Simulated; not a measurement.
Structure search: one TiSb candidate

All numbers below come from DFT PBE, scalar-relativistic, plane waves, PAW. Cutoff 420 eV, Gaussian smearing, Γ-centred meshes. Cell and atoms relax first on a coarse mesh and then on a finer one. In between, the cell is made exact in the group found at 0.06 Å. In metals the finer mesh still leaves noise of several meV/atom or more. The steps can't lower the symmetry of their start. No spin polarisation in the relaxation; trial moments died out in a coarse test.

The cell of TiSb is invented: random cell by space group and Wyckoff sites (P6/mmm, No. 191). The dimensions are guesses.

```cif
data_structure
_symmetry_space_group_name_H-M 'P6/mmm'
_symmetry_Int_Tables_number 191
_cell_length_a 4.7034
_cell_length_b 4.7034
_cell_length_c 5.9186
_cell_angle_alpha 90.000
_cell_angle_beta 90.000
_cell_angle_gamma 120.000
_cell_volume 113.39
loop_
_atom_site_label
_atom_site_type_symbol
_atom_site_symmetry_multiplicity
_atom_site_Wyckoff_symbol
_atom_site_fract_x
_atom_site_fract_y
_atom_site_fract_z
_atom_site_occupancy
Ti1 Ti 2 e 0.00000 0.00000 0.78275 1
Sb1 Sb 2 c 0.33333 0.66667 0.00000 1
```

Formation energies are uncorrected and refer to the elements' standard structures at the same level.

**Question.** Where does the relaxation end?

**Answer.** The symmetry stays P6/mmm (No. 191). The volume per atom shrinks by 4.4 %, from 28.3 to 27.1 Å³. The shortest distance goes from 2.57 Å (Ti–Ti) to 2.17 Å (Ti–Ti). The ratio c/a of the conventional cell changes by a factor of 0.77. The energy falls by about 0.26 eV/atom (the start's value is from the coarse mesh). Conventional cell: a = 5.057 Å, c = 4.892 Å. Ti has 1 Ti at 2.17 Å, 1 Ti at 2.72 Å and 6 Sb at 3.11 Å; Sb is surrounded by 3 Sb at 2.92 Å and 6 Ti at 3.11 Å.

```cif
data_structure
_symmetry_space_group_name_H-M 'P6/mmm'
_symmetry_Int_Tables_number 191
_cell_length_a 5.0575
_cell_length_b 5.0575
_cell_length_c 4.8919
_cell_angle_alpha 90.000
_cell_angle_beta 90.000
_cell_angle_gamma 120.000
_cell_volume 108.36
loop_
_atom_site_label
_atom_site_type_symbol
_atom_site_symmetry_multiplicity
_atom_site_Wyckoff_symbol
_atom_site_fract_x
_atom_site_fract_y
_atom_site_fract_z
_atom_site_occupancy
Ti1 Ti 2 e 0.00000 0.00000 0.77820 1
Sb1 Sb 2 c 0.33333 0.66667 0.00000 1
```

**Question.** How does it come out in energy, and is it a metal?

**Answer.** The formation energy is +0.53 eV/atom and the gap on the 12×12×10 mesh of the 4-atom cell is 0 eV (a metal).

A positive value: parting into the elements would lower its energy.

The last run used Gaussian smearing of 0.10 eV. Spin–orbit coupling, which can matter for Sb, is left out. A structure relaxed within its symmetry needn't be a true minimum.

Wall time of the runs with 4 atoms in the input, where recorded: PBE single point (2 runs), 3.7 to 14 s each; PBE cell relaxation (2 runs), 36 to 97 s each. They ran on one thread of AMD EPYC 7B13 (Zen 3). Launch command: `dft run input.yaml --threads 1 --pin off --max-ram 2560MiB --backend cpu --events-out ev --progress --plain --runs-dir out`. This isn't a like-for-like benchmark. The hosts were shared with other jobs. The program was a development build.
